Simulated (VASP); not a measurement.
# Ca: kinetic-energy density

Ca, Fm-3m (no. 225), 1 atom in the cell. PBE; PAW potentials Ca_sv (PBE set).

## Input

INCAR:
```
SYSTEM = Ca
PREC     = Accurate       ! precision mode
ENCUT    = 520            ! plane-wave cutoff, eV
EDIFF    = 1E-7           ! SCF threshold, eV
ISMEAR   = 1              ! smearing method
SIGMA    = 0.1            ! smearing width, eV
LREAL    = .FALSE.        ! projectors in reciprocal space
LASPH    = .TRUE.         ! aspherical terms in the spheres
ALGO     = Normal         ! electronic algorithm
NELM     = 100            ! most SCF steps
ISIF     = 2              ! what is computed and relaxed
LWAVE    = .FALSE.        ! write WAVECAR
LCHARG   = .TRUE.         ! write CHGCAR
LTAU     = .TRUE.        
```

KPOINTS:
```
k-points
0
Gamma
  7 7 7
```

POSCAR:
```
Ca
1.0
    0.0000000000      2.7942000000      2.7942000000
    2.7942000000      0.0000000000      2.7942000000
    2.7942000000      2.7942000000      0.0000000000
Ca
1
Direct
    0.0000000000      0.0000000000      0.0000000000
```

Commands:
```
cat potpaw_PBE.64/Ca_sv/POTCAR > POTCAR
mpirun -np 1 vasp_std > vasp.out
```

## Result

- Kinetic energy of the pseudo orbitals (eV): 190.84

VASP 6.6.1 took 9.9 s on 1 core (Intel Xeon Platinum 8124M @ 3.00GHz (Skylake/Cascade Lake)), a shared host.
